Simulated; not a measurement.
## Migration: Mg started in the widest void in zincblende BAs, 65 atoms, charge +2

These are results of DFT, PBEsol, PAW, plane waves, not measurements.

Command:

```sh
dft run in.yaml --threads 8 --pin off --max-ram 118750MiB --runs-dir r --events-out ev --progress --plain --backend cuda --devices 0,
```

The input less its lattice and atoms:

```yaml
crystal:
  symmetry: { detect: false }
kpoints:
  mp_grid: { grid: [1, 1, 1], shift: [0.25, 0.25, 0.25] }
hamiltonian:
  xc: pbesol
total_charge: 2
scf:
  occupations: { method: fermi_dirac, width: 0.01 }
neb:
  images: 5
  f_tol: 0.06
  max_iterations: 90
  relax_end_points: true
```

First end, relaxed:

```xyz
65
Lattice="9.5358 0.0000 0.0000 0.0000 9.5358 0.0000 0.0000 0.0000 9.5358" Properties=species:S:1:pos:R:3 pbc="T T T"
B     0.0043    9.5348    0.0035
B     9.5352    9.5299    4.7543
B     0.0072    4.7677    0.0006
B     0.0030    4.7655    4.7641
B     4.7730    0.0018    0.0006
B     4.7709    9.5334    4.7641
B     4.7774    4.7721    0.0501
B     4.7674    4.7620    4.7178
B     2.3875    2.3822    9.5337
B     2.2906    2.2852    4.6687
B     2.3120    7.2302    0.0777
B     2.3876    7.1503    4.7656
B     7.2354    2.3066    0.0778
B     7.1556    2.3823    4.7656
B     7.1605    7.1552    0.0028
B     7.2355    7.2301    4.6901
B     2.3762    9.5298    2.3774
B     2.3860    9.5334    7.1490
B     2.3860    4.7655    2.3810
B     2.3398    4.7620    7.1454
B     7.1612    9.5347    2.3823
B     7.1584    0.0018    7.1510
B     7.1584    4.7677    2.3853
B     7.2077    4.7720    7.1554
B     9.5351    2.3709    2.3774
B     0.0031    2.3807    7.1489
B     0.0043    7.1559    2.3823
B     0.0072    7.1529    7.1511
B     4.7708    2.3806    2.3811
B     4.7674    2.3344    7.1454
B     4.7731    7.1530    2.3852
B     4.7773    7.2024    7.1554
As    1.1974    1.1921    1.1894
As    1.1695    1.1641    5.9624
As    1.1789    5.9592    1.2137
As    1.1870    5.9696    5.9502
As    5.9644    1.1735    1.2137
As    5.9749    1.1816    5.9502
As    5.9800    5.9746    1.2068
As    6.0870    6.0817    5.8500
As    3.5733    3.5680    1.2016
As    3.4403    3.4350    5.8184
As    3.5902    8.3658    1.2135
As    3.5733    8.3540    5.9514
As    8.3712    3.5849    1.2134
As    8.3593    3.5679    5.9514
As    8.3529    8.3475    1.1951
As    8.3713    8.3658    5.9682
As    3.5843    1.1641    3.5476
As    3.5722    1.1817    8.3530
As    3.5722    5.9695    3.5651
As    3.4719    6.0816    8.4650
As    8.3470    1.1921    3.5755
As    8.3714    1.1735    8.3425
As    8.3715    5.9592    3.5569
As    8.3644    5.9746    8.3580
As    1.1695    3.5790    3.5475
As    1.1870    3.5669    8.3530
As    1.1974    8.3417    3.5755
As    1.1788    8.3660    8.3425
As    5.9749    3.5669    3.5650
As    6.0870    3.4666    8.4652
As    5.9645    8.3660    3.5569
As    5.9800    8.3591    8.3580
Mg    4.7554    4.7498    7.1333
```

The last end differs by the jump below and was relaxed too.

Atom 65 (Mg) jumps. The converged band:

```tsv
image	path length (Å)	energy (eV)	x of the mover (Å)	y (Å)	z (Å)
0	0.00	0.000	4.755	4.750	7.133
1	0.34	0.167	4.891	4.886	7.269
2	0.68	0.559	5.063	5.058	7.441
3	1.02	0.786	5.252	5.246	7.630
4	1.48	0.263	5.514	5.508	7.892
5	1.95	-0.832	5.766	5.760	8.144
6	2.42	-1.318	5.967	5.961	8.345
```

Highest image (3):

```xyz
65
Lattice="9.5358 0.0000 0.0000 0.0000 9.5358 0.0000 0.0000 0.0000 9.5358" Properties=species:S:1:pos:R:3 pbc="T T T"
B     0.0008    9.5312    0.0082
B     0.0223    0.0170    4.7634
B     0.0075    4.7625    0.0033
B     0.0122    4.7679    4.7525
B     4.7679    0.0021    0.0033
B     4.7733    0.0068    4.7525
B     4.7277    4.7224    0.1252
B     4.7747    4.7693    4.7198
B     2.3772    2.3718    9.5340
B     2.3978    2.3924    4.7758
B     2.2911    7.2499    0.0976
B     2.3772    7.1506    4.7552
B     7.2553    2.2857    0.0976
B     7.1560    2.3718    4.7552
B     7.1414    7.1361    9.5195
B     7.2553    7.2499    4.6691
B     2.3854    0.0170    2.4004
B     2.3745    0.0068    7.1513
B     2.3745    4.7679    2.3903
B     2.3417    4.7693    7.1527
B     7.1659    9.5312    2.3788
B     7.1610    0.0021    7.1459
B     7.1610    4.7625    2.3855
B     7.2829    4.7224    7.1058
B     0.0223    2.3800    2.4004
B     0.0122    2.3691    7.1513
B     0.0008    7.1605    2.3788
B     0.0075    7.1557    7.1459
B     4.7733    2.3691    2.3903
B     4.7747    2.3364    7.1527
B     4.7679    7.1557    2.3855
B     4.7277    7.2775    7.1058
As    1.1940    1.1887    1.1999
As    1.2084    1.2031    5.9647
As    1.1691    5.9623    1.2217
As    1.1836    5.9683    5.9448
As    5.9677    1.1637    1.2217
As    5.9737    1.1783    5.9448
As    5.9659    5.9606    1.2122
As    6.0602    6.0548    5.7002
As    3.5422    3.5369    1.2359
As    3.5974    3.5920    5.9754
As    3.5852    8.3754    1.2230
As    3.5422    8.3883    5.9203
As    8.3807    3.5799    1.2230
As    8.3936    3.5369    5.9203
As    8.3420    8.3367    1.1843
As    8.3807    8.3754    5.9633
As    3.5866    1.2031    3.5865
As    3.5667    1.1783    8.3517
As    3.5667    5.9683    3.5617
As    3.3222    6.0548    8.4382
As    8.3576    1.1887    3.5721
As    8.3794    1.1637    8.3457
As    8.3794    5.9623    3.5471
As    8.3699    5.9606    8.3440
As    1.2084    3.5813    3.5865
As    1.1836    3.5614    8.3517
As    1.1940    8.3523    3.5721
As    1.1691    8.3741    8.3457
As    5.9737    3.5614    3.5617
As    6.0602    3.3168    8.4382
As    5.9677    8.3741    3.5471
As    5.9659    8.3645    8.3440
Mg    5.2515    5.2461    7.6295
```

Problem. What are the barriers forward and back?

Solution. 0.786 eV forward and 2.104 eV back, at the single k point (¼, ¼, ¼) without its symmetry partners and without charge corrections. The two differ because the ends are different sites or relaxed into different distortions; from the lower end the barrier is the larger one. The one k point singles out an axis, so the ends can be distorted along it and jumps that symmetry makes equal can differ. The highest image climbed; that it is a first-order saddle isn't proved.

Time: 32 s of wall time on one NVIDIA GB300 with 8 processor threads, on a host shared with other runs; peak host memory 2.5 GiB.
